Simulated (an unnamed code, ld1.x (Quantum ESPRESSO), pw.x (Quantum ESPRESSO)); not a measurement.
pw.x on bcc Au: one setting changed

Potential: PAW, ld1.x (Quantum ESPRESSO) 7.5, PBE; core [Xe] 4f14, reference 5d10 6s1 6p0; waves: 6s (bound): rcut 2.00, rcutus 2.30 bohr; 6s channel at 0.65 Ry: rcut 2.00, rcutus 2.30 bohr; 6p (bound, empty): rcut 3.20, rcutus 3.40 bohr; 6p channel at 0.35 Ry: rcut 3.20, rcutus 3.40 bohr; 5d (bound): rcut 1.85, rcutus 2.05 bohr; 5d channel at 0.25 Ry: rcut 1.85, rcutus 2.05 bohr; local part: all-electron potential smoothed inside 2.40 bohr (lloc = -1); core correction: Bessel-smoothed model core inside 1.60 bohr; augmentation: PSQ, inside the norm-conserving radii.

The reference run (k-mesh 14³, cutoffs 55/440 Ry, Fermi–Dirac 0.01 Ry, mixing_beta 0.4, conv_thr 1e-9, no spin) gives 1.40 GPa at 18.006 Å³/atom, where all-electron LAPW gives 0.07 GPa. This run, with its own iteration cap, changes k-mesh points per axis to 8.

```
&control
  calculation='scf', prefix='x', pseudo_dir='./', outdir='./tmp', tstress=.true., disk_io='none'
/
&system
  ibrav=0, nat=1, ntyp=1, ecutwfc=55, ecutrho=440, nbnd=13,
  occupations='smearing', smearing='fd', degauss=0.01
/
&electrons
  conv_thr=1e-09, mixing_beta=0.4, electron_maxstep=70
/
ATOMIC_SPECIES
Au 1.0 Au.UPF
CELL_PARAMETERS angstrom
  -1.65114704 1.65114704 1.65114704
  1.65114704 -1.65114704 1.65114704
  1.65114704 1.65114704 -1.65114704
ATOMIC_POSITIONS crystal
Au 0.0000 0.0000 0.0000
K_POINTS automatic
8 8 8 0 0 0
```

```bash
pw.x < Au.scf.in > Au.scf.out
```

**Question.** How does the run end?

**Answer.** It converges in 9 iterations; the free energy moves by +24.5 meV/atom and the pressure by +0.00 GPa.

```
Message from routine setup:
     using ibrav=0 with symmetry is DISCOURAGED, use correct ibrav instead
     lattice parameter (alat)  =       5.4044  a.u.
     unit-cell volume          =     121.5105 (a.u.)^3
     number of electrons       =        11.00
     number of Kohn-Sham states=           13
     kinetic-energy cutoff     =      55.0000  Ry
     charge density cutoff     =     440.0000  Ry
     scf convergence threshold =      1.0E-09
     Exchange-correlation= SLA  PW   PBX  PBC
     number of k points=    29  Fermi-Dirac smearing, width (Ry)=  0.0100
     iteration #  1     ecut=    55.00 Ry     beta= 0.40
     total energy              =    -775.12234451 Ry
     estimated scf accuracy    <       0.08446453 Ry
     iteration #  2     ecut=    55.00 Ry     beta= 0.40
     total energy              =    -775.13426240 Ry
     estimated scf accuracy    <       0.00165714 Ry
     iteration #  3     ecut=    55.00 Ry     beta= 0.40
     total energy              =    -775.13460949 Ry
     estimated scf accuracy    <       0.00101055 Ry
     [... 3 iterations left out ...]
     iteration #  7     ecut=    55.00 Ry     beta= 0.40
     total energy              =    -775.13467506 Ry
     estimated scf accuracy    <       0.00000035 Ry
     iteration #  8     ecut=    55.00 Ry     beta= 0.40
     total energy              =    -775.13467506 Ry
     estimated scf accuracy    <       0.00000006 Ry
     iteration #  9     ecut=    55.00 Ry     beta= 0.40
     the Fermi energy is    14.4756 ev
!    total energy              =    -775.13467506 Ry
     estimated scf accuracy    <          2.7E-10 Ry
     smearing contrib. (-TS)   =      -0.00252456 Ry
     The total energy is F=E-TS. E is the sum of the following terms:
     one-electron contribution =      12.14773843 Ry
     hartree contribution      =       9.11772019 Ry
     xc contribution           =     -32.56593866 Ry
     ewald contribution        =     -70.56359081 Ry
     one-center paw contrib.   =    -693.26807965 Ry
     convergence has been achieved in   9 iterations
          total   stress  (Ry/bohr**3)                   (kbar)     P=       13.96
     Message from routine punch:
     Nothing written, as per user request (disk_io='none')
```

The run took about 6.3 s on one core of a shared host (Neoverse-V2, 96 threads, 371 GiB, load 10).
